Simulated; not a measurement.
# NaYbSe2 (NaFeO2 type): exact exchange against the cheap answer

How far do hybrid functionals move NaYbSe2 (NaFeO2 type) from its cheap description, and at what price?

Program: an electronic-structure code. Level of theory: DFT at several levels, plane waves, PAW. These are calculated values, not measurements.

7 further runs of the same task are left out: 5 that didn't finish, 2 set aside as unsound or not needed. Runs told in other sessions of the task aren't counted.

## (1) The system as given

The structure is trigonal, space group R-3m (No. 166). The conventional cell has a = 4.095 Å, b = 4.095 Å, c = 20.385 Å, α = 90.00°, β = 90.00°, γ = 120.00°. Na (site symmetry -3m) is surrounded by 6 Se at 2.99 Å. Around Yb (site symmetry -3m) lie 6 Se at 2.84 Å. Se (site symmetry 3m) is surrounded by 3 Yb at 2.84 Å and 3 Na at 2.99 Å.

Coordinates:

```cif
data_structure
_symmetry_space_group_name_H-M 'P 1'
_symmetry_Int_Tables_number 1
_cell_length_a 7.1945
_cell_length_b 7.1945
_cell_length_c 7.1945
_cell_angle_alpha 33.070
_cell_angle_beta 33.070
_cell_angle_gamma 33.070
_cell_volume 98.69
loop_
_atom_site_label
_atom_site_type_symbol
_atom_site_fract_x
_atom_site_fract_y
_atom_site_fract_z
_atom_site_occupancy
Na1 Na 0.50000 0.50000 0.50000 1
Yb1 Yb 0.00000 0.00000 0.00000 1
Se1 Se 0.25624 0.25624 0.25624 1
Se2 Se 0.74376 0.74376 0.74376 1
```

An earlier run on this cell at PBE+U (U_eff = 6 eV on Yb 4f) gave 1.71 GPa at 24.671 Å³/atom (8×8×8 mesh), metallic, spin moments in the atoms' spheres Yb 0.67; Se 0.06 μB.

The cell stays fixed from here on.

Levels to run, all on a 6×6×6 mesh: PBE with U = 6 eV on Yb 4f; PBE; HSE06 form (fraction 0.15, screening 0.1 Å⁻¹). Hardware: 4 threads of Arm Neoverse V1, shared host.

## (2) PBE with U = 6 eV on Yb 4f

The input, input.yaml:

```yaml
crystal:
  lattice:
    - [2.0475734603, 1.1821670885, 6.7949449037]
    - [-2.0475734603, 1.1821670885, 6.7949449037]
    - [0.0, -2.364334177, 6.7949449037]
  atoms:
    - { symbol: Na, position: [0.5, 0.5, 0.5] }
    - { symbol: Yb, position: [0.0, 0.0, 0.0], spin: 0.74 }
    - { symbol: Se, position: [0.2562424853, 0.2562424853, 0.2562424853] }
    - { symbol: Se, position: [0.7437575147, 0.7437575147, 0.7437575147] }
basis:
  ecutwfc: 420
  ecutrho_ratio: 4
kpoints:
  mp_grid: { grid: [6, 6, 6] }
hamiltonian:
  xc: pbe
  hubbard: { sites: [{ species: Yb, l: f, u_eff: 6.0 }] }
scf:
  occupations: { method: gaussian, width: 0.05 }
  lower_state_search: "off"
output:
  forces: true
  stress: true
  eigenvalues: true
  populations: true
  hubbard: { sites: [{ species: Yb, l: f }] }
  write_density: true
  write_potential: true
  elf: true
  volumetric_format: npy
magnetization:
  spin_polarized: true
checkpoint:
  read: start.run
  write: ck
  compress: false
  write_wavefunctions: false
  write_every: 100000
```

It reads its starting density from start.run, saved by an earlier run on this cell.

The run is started by

```bash
$ dft run input.yaml --threads 4 --pin off --max-ram 6144MiB --backend cpu --events-out ev --progress --plain --runs-dir out
```

The log of the run, shortened:

```text
Warning: checkpoint.read: spin seed differs: saved 7a9f0558b896…, current 21cbf6fbbe78…; the loaded state replaces the seed-built initial guess (but the starting_ns of a DFT+U solve that opens without the state's occupation matrices), so the run may converge into the producing seed's [...]
Warning: checkpoint.read: basis.fft_grid_basis: the saved state records [[1, 0, -1], [0, 1, -1], [0, 0, 1]]; without it this run's FFT boxes would lie on [[1, -1, 0], [0, 1, 0], [0, -1, 1]]; this run lays them on the saved basis, on which the saved density and orbitals are stored
Warning: RAYON_NUM_THREADS=4 ignored (pool sized by the plan → 4); use --threads N
Na: projections on atomic orbitals take those of the free atom [He] 2s2 2p6 3s1, of charge +0.00 (hamiltonian.pseudopotentials.projection_atoms); the dataset's partial waves leave at most 1.8e-8 of an orbital's norm unspanned inside its sphere
Yb: projections on atomic orbitals take those of the free atom [Kr 4d10] 4f14 5s2 5p6 5d0 6s2, of charge +0.00 (hamiltonian.pseudopotentials.projection_atoms); the dataset's partial waves leave at most 1.5e-4 of an orbital's norm unspanned inside its sphere
Se: projections on atomic orbitals take those of the free atom [Ar] 3d10 4s2 4p4, of charge +0.00 (hamiltonian.pseudopotentials.projection_atoms); the dataset's partial waves leave at most 2.3e-6 of an orbital's norm unspanned inside its sphere
[...]
Pseudopotentials: kind: paw
Pseudopotential: Na, paw, valence charge 9, recommended cutoff 420 eV (normal), Na.paw
Pseudopotential: Yb, paw, valence charge 24, recommended cutoff 420 eV (normal), Yb.paw
Pseudopotential: Se, paw, valence charge 16, recommended cutoff 420 eV (normal), Se.paw
[...]
SCF converged after 16 iterations
Magnetization: 0.8205 μB (32.9102 up, 32.0898 down)
Absolute magnetization: 0.8359 μB (∫|ρ↑−ρ↓|, with the PAW one-centre terms)
Spin contamination: 0.0137 ħ² per cell (⟨S²⟩ above its minimum at these occupations)
Per-site moments (μB) at R_I (Å): [(0.0029921557367967757, 1.232285271301352), (0.6828161474904308, 1.1710669892637835), (0.04528188691600818, 1.171066989263784), (0.04528188691600812, 1.1710669892637835)]
Free energy (F): -26224.502623 eV
[...]
E sigma→0 (E₀):  -26224.499376 eV
Entropy (-TS):   -0.006495 eV (-1.624 meV/atom)
Fermi energy:    7.718404 eV
[...]
--- Forces (eV/Å), atoms counted from 1 ---
  atom   1  Na     0.00000000     0.00000000     0.00000000
  atom   2  Yb    -0.00000000     0.00000000     0.00000000
  atom   3  Se     0.00000000    -0.00000000     0.01065143
  atom   4  Se     0.00000000     0.00000000    -0.01065143
[...]
--- Stress (GPa, compression-positive) ---
        1.738347       0.000000       0.000000
        0.000000       1.738347      -0.000000
        0.000000       0.000000       1.496444
  P = ⅓ Tr σ = 1.6577 GPa (16.577 kbar)
--- Band table (eV; the first three rows and the last of 64) ---
[...]
Occupation matrices written to <dir>
--- Löwdin populations: 4 sites ---
  site symbol       q [e]    m [muB]
     0     Na      8.2837     0.0019
     1     Yb     23.7919     0.6576
     2     Se     16.4100     0.0781
     3     Se     16.4100     0.0781
  spilling = 0.001606 (of n_electrons = 65.000000)
--- Occupation matrices: 1 shell (run DFT+U table (all-electron-ortho-atomic); ε = 8.20e-4) ---
  Yb1 f_4F: site group D3d (-3m)
  Yb1 f_4F up     Tr n = 6.9904  λ = 0.998 0.998 0.998 0.999 0.999 0.999 0.999  [7× z3 0.14 (T1u 0.43) Eu(0.57)]
  Yb1 f_4F dn     Tr n = 6.3258  λ = 0.333 0.998 0.998 0.999 0.999 0.999 0.999  [z3 0.53 (T1u 0.99) A2u(1.00) | 6× xz2 0.17 (T2u 0.50) Eu(0.67)]
  Tr n, λ and their labels are of the run-group-symmetrised matrices; stabiliser: 12 of 24 elements of G0×{1,Θ} (closed), max defect 4.9e-15 at τ = 1.7e-4
```

Run time: 8.6 s. Hardware: 4 threads of Arm Neoverse V1, shared host; peak memory 0.68 GiB.

Read off: volume 24.672 Å³/atom, pressure 1.66 GPa, metallic, spin moments in the atoms' spheres Yb 0.68 μB.

The shells' filling, with natural orbitals sorted by occupation:

| shell | channel | electrons | over 0.8 | 0.2 to 0.8 | under 0.2 |
| --- | --- | --- | --- | --- | --- |
| Yb 4f (atom 2) | up | 6.99 | 7 | 0 | 0 |
| Yb 4f (atom 2) | down | 6.33 | 6 | 1 | 0 |

Axes a, b and c in the maps are those of this run's conventional cell (a, b, c = 4.095, 4.095, 20.385 Å).

Density in a lattice plane of the grid's cell (edges 4.10 and 20.38 Å, at 0.000 of the third edge), which holds Na and Yb and Se.

Ten even steps from ' ' (0.02 e/Å³) to '@' (40.47 e/Å³):
```
            
            
            
            
@@          
            
            
            
            
++          
            
            
            
            
@@          
            
            
            
            
@@..      ..
```
Columns run along the first of these edges and rows up along the second, over one cell in 6 and 20 even steps from the bottom left corner. Atoms in the plane (fractional): Na at (0.00, 0.50), Yb at (0.00, 0.00), Se at (0.00, 0.26), Se at (0.00, 0.74).

ELF in the same plane.

Ten even steps from '0' (0.02) to '9' (0.80):
```
315851
028982
000000
992029
198089
992029
100100
028982
006860
160006
006860
028982
100100
992029
198089
992029
000000
028982
315851
790109
```
Columns run along the first of these edges and rows up along the second, over one cell in 6 and 20 even steps from the bottom left corner. Atoms in the plane (fractional): Na at (0.00, 0.50), Yb at (0.00, 0.00), Se at (0.00, 0.26), Se at (0.00, 0.74).

Both are smooth fields of the valence electrons: close to the nuclei they are not physical.

Spin density (up less down) in a lattice plane of the grid's cell (edges 4.10 and 20.38 Å, at 0.000 of the third edge), which holds Na and Yb and Se.

Ten even steps from '0' (-0.01 e/Å³) to '9' (1.92 e/Å³):
```
000000
000000
000000
000000
000000
000000
000000
000000
000000
000000
000000
000000
000000
000000
000000
000000
000000
000000
000000
900000
```
Columns run along the first of these edges and rows up along the second, over one cell in 6 and 20 even steps from the bottom left corner. Atoms in the plane (fractional): Na at (0.00, 0.50), Yb at (0.00, 0.00), Se at (0.00, 0.26), Se at (0.00, 0.74).

Outside the cores ELF peaks at 0.82 in the shell around Se, 0.9 Å from Se.

## (3) PBE

Changes to input.yaml since step 2:

```diff
@@ -7,3 +7,3 @@
     - { symbol: Na, position: [0.5, 0.5, 0.5] }
-    - { symbol: Yb, position: [0.0, 0.0, 0.0], spin: 0.74 }
+    - { symbol: Yb, position: [0.0, 0.0, 0.0], spin: 1.0 }
     - { symbol: Se, position: [0.2562424853, 0.2562424853, 0.2562424853] }
@@ -17,6 +17,4 @@
   xc: pbe
-  hubbard: { sites: [{ species: Yb, l: f, u_eff: 6.0 }] }
 scf:
   occupations: { method: gaussian, width: 0.05 }
-  lower_state_search: "off"
 output:
@@ -33,7 +31 @@
   spin_polarized: true
-checkpoint:
-  read: start.run
-  write: ck
-  compress: false
-  write_wavefunctions: false
-  write_every: 100000
```

The run is started by

```bash
$ dft run input.yaml --threads 4 --pin off --max-ram 6144MiB --backend cpu --events-out ev --progress --plain --runs-dir out
```

The log of the run, shortened:

```text
Warning: where an SCF of this run starts from atoms to list the orders of its open shells, Yb (site 1, from 0) starts with 0.44 μB on its 4f shell and 0.44 μB on its 5d shell, in the place of the 1.00 μB that the deck gives it: its open shells can hold no more by Hund's first rule. To [...]
Warning: RAYON_NUM_THREADS=4 ignored (pool sized by the plan → 4); use --threads N
[...]
Yb: projections on atomic orbitals take those of the free atom [Kr 4d10] 4f14 5s2 5p6 5d0 6s2, of charge +0.00 (hamiltonian.pseudopotentials.projection_atoms); the dataset's partial waves leave at most 1.5e-4 of an orbital's norm unspanned inside its sphere
[...]
[... 4 set-up lines as earlier in the session ...]
Functional definition: PBE
[...]
Crystal: 4 atoms, lattice volume = 98.686 Å³
[...]
  atom   4  Se     0.00000000     0.00000000     0.05175163
[...]
--- Stress (GPa, compression-positive) ---
        1.549497       0.000000       0.000000
       -0.000000       1.549497       0.000000
        0.000000       0.000000       1.929263
  P = ⅓ Tr σ = 1.6761 GPa (16.761 kbar)
--- Band table (eV; the first three rows and the last of 64) ---
[...]
--- Löwdin populations: 4 sites ---
  site symbol       q [e]    m [muB]
     0     Na      8.2887     0.0015
     1     Yb     23.8777     0.2992
     2     Se     16.3705     0.0505
     3     Se     16.3705     0.0505
  spilling = 0.001426 (of n_electrons = 65.000000)
--- Occupation matrices: 1 shell (Löwdin-built; ε = 2.00e-2, provisional) ---
  Yb1 f_4F: site group D3d (-3m)
  Yb1 f_4F up     Tr n = 6.9057  λ = 0.963 0.963 0.984 0.998 0.999 0.999 0.999  [2× z(x2-y2) 0.41 (T1u 1.00) Eu(1.00) | 5× z3 0.20 (T2u 0.60) A2u(0.40)]
  Yb1 f_4F dn     Tr n = 6.6062  λ = 0.757 0.939 0.939 0.990 0.990 0.994 0.999  [y(3x2-y2) 0.51 (T1u 1.00) A2u(1.00) | 2× z(x2-y2) 0.48 (T1u 0.96) Eu(1.00) | 4× x(x2-3y2) 0.25 (T2u 0.73) Eu(0.50)]
  Tr n, λ and their labels are of the run-group-symmetrised matrices; stabiliser: 12 of 24 elements of G0×{1,Θ} (closed), max defect 4.9e-15 at τ = 4.2e-3
```

Run time: 9.7 s. Hardware: 4 threads of Arm Neoverse V1, shared host; peak memory 0.58 GiB.

In short: volume 24.672 Å³/atom, pressure 1.68 GPa, metallic, spin moments in the atoms' spheres Yb 0.32 μB.

How the shells are filled (orbitals counted by the eigenvalues of the occupation matrices):

| shell | channel | electrons | over 0.8 | 0.2 to 0.8 | under 0.2 |
| --- | --- | --- | --- | --- | --- |
| Yb 4f (atom 2) | up | 6.91 | 7 | 0 | 0 |
| Yb 4f (atom 2) | down | 6.61 | 6 | 1 | 0 |

The maps below are laid out on this run's own conventional cell (a, b, c = 4.095, 4.095, 20.385 Å).

Density in a lattice plane of the grid's cell (edges 4.10 and 20.38 Å, at 0.000 of the third edge), which holds Na and Yb and Se.

Ten even steps from '0' (0.02 e/Å³) to '9' (40.72 e/Å³):
```
000000
000000
000000
000000
900000
000000
000000
000000
000000
500000
000000
000000
000000
000000
900000
000000
000000
000000
000000
910001
```
Columns run along the first of these edges and rows up along the second, over one cell in 6 and 20 even steps from the bottom left corner. Atoms in the plane (fractional): Na at (0.00, 0.50), Yb at (0.00, 0.00), Se at (0.00, 0.26), Se at (0.00, 0.74).

ELF in the same plane.

Values, 12 rows by 6 columns:
```
0.03 0.18 0.69 0.76 0.68 0.18
0.27 0.13 0.02 0.01 0.02 0.13
0.11 0.75 0.68 0.09 0.68 0.75
0.47 0.25 0.05 0.11 0.05 0.25
0.03 0.19 0.69 0.78 0.69 0.19
0.15 0.52 0.02 0.05 0.02 0.52
0.03 0.19 0.69 0.78 0.69 0.19
0.47 0.25 0.05 0.11 0.05 0.25
0.11 0.75 0.68 0.09 0.68 0.75
0.27 0.13 0.02 0.01 0.02 0.13
0.03 0.18 0.68 0.76 0.69 0.18
0.60 0.73 0.06 0.14 0.06 0.73
```
Columns run along the first of these edges and rows up along the second, over one cell in 6 and 12 even steps from the bottom left corner. Atoms in the plane (fractional): Na at (0.00, 0.50), Yb at (0.00, 0.00), Se at (0.00, 0.26), Se at (0.00, 0.74).

Both are smooth fields of the valence electrons: close to the nuclei they are not physical.

Spin density (up less down) in a lattice plane of the grid's cell (edges 4.10 and 20.38 Å, at 0.000 of the third edge), which holds Na and Yb and Se.

Ten even steps from '0' (-0.01 e/Å³) to '9' (0.90 e/Å³):
```
000000
000000
000000
000000
000000
000000
000000
000000
000000
000000
000000
000000
000000
000000
000000
000000
000000
000000
000000
900000
```
Columns run along the first of these edges and rows up along the second, over one cell in 6 and 20 even steps from the bottom left corner. Atoms in the plane (fractional): Na at (0.00, 0.50), Yb at (0.00, 0.00), Se at (0.00, 0.26), Se at (0.00, 0.74).

Outside the cores ELF peaks at 0.82 in the shell around Se, 0.9 Å from Se.

[end of part 1 of 2]
